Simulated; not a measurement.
The cell is a computed one, relaxed with DFT PBE, scalar-relativistic, plane waves, PAW, from a structure search; it needn't be the ground state.

```
Hf Ge
1.0
     7.99482    0.00000    0.00000
    -3.99741    6.92371    0.00000
     0.00000    0.00000    5.56678
Hf Ge
10 6
Direct
  0.74790 0.74790 0.25000
  0.00000 0.25210 0.25000
  0.25210 0.00000 0.25000
  0.33333 0.66667 0.00000
  0.33333 0.66667 0.50000
  0.25210 0.25210 0.75000
  0.00000 0.74790 0.75000
  0.74790 0.00000 0.75000
  0.66667 0.33333 0.50000
  0.66667 0.33333 0.00000
  0.61010 0.00000 0.25000
  0.38990 0.38990 0.25000
  0.00000 0.61010 0.25000
  0.38990 0.00000 0.75000
  0.00000 0.38990 0.75000
  0.61010 0.61010 0.75000
```

Kinematic powder pattern with Cu Kα radiation (1.5418 Å), neutral-atom form factors and the Lorentz–polarisation factor, no thermal motion; peaks from 8° to 90° over 1 % of the strongest.

Problem. List the peaks.

Solution. The strongest line lies at 37.99°.

| 2θ (°) | d (Å) | I (%) |
| --- | --- | --- |
| 12.79 | 6.924 | 3.8 |
| 22.24 | 3.997 | 2.3 |
| 25.73 | 3.462 | 22 |
| 27.47 | 3.247 | 21 |
| 32.16 | 2.783 | 11 |
| 34.27 | 2.617 | 43 |
| 34.74 | 2.583 | 31 |
| 37.99 | 2.368 | 100 |
| 39.03 | 2.308 | 57 |
| 39.45 | 2.284 | 94 |
| 41.63 | 2.169 | 2.1 |
| 45.38 | 1.999 | 1.4 |
| 47.34 | 1.920 | 1.0 |
| 48.39 | 1.881 | 1.3 |
| 50.26 | 1.815 | 5.2 |
| 52.90 | 1.731 | 4.2 |
| 54.52 | 1.683 | 3.3 |
| 56.70 | 1.623 | 27 |
| 58.07 | 1.588 | 4.3 |
| 58.38 | 1.581 | 11 |
| 60.62 | 1.527 | 18 |
| 61.23 | 1.514 | 25 |
| 61.36 | 1.511 | 14 |
| 63.27 | 1.470 | 24 |
| 67.28 | 1.392 | 9.9 |
| 67.95 | 1.380 | 1.3 |
| 70.58 | 1.334 | 1.8 |
| 70.70 | 1.333 | 1.1 |
| 70.98 | 1.328 | 5.1 |
| 72.20 | 1.308 | 8.0 |
| 73.01 | 1.296 | 6.4 |
| 73.31 | 1.291 | 2.4 |
| 74.49 | 1.274 | 2.4 |
| 76.62 | 1.244 | 5.2 |
| 76.90 | 1.240 | 9.9 |
| 77.72 | 1.229 | 8.3 |
| 78.87 | 1.214 | 10 |
| 79.42 | 1.207 | 8.6 |
| 79.80 | 1.202 | 7.1 |
| 80.61 | 1.192 | 14 |
| 88.11 | 1.109 | 1.6 |

Run time: one of the runs behind this, the PBE cell relaxation (16 atoms in its input), took 3.8 min of wall time on one thread of AMD EPYC 9R45 (Zen 5), with a peak memory of 1.5 GiB. The command was `dft run input.yaml --threads 1 --pin off --max-ram 2560MiB --backend cpu --events-out ev --progress --plain --runs-dir out`. The host was shared with other jobs. The program was a development build.
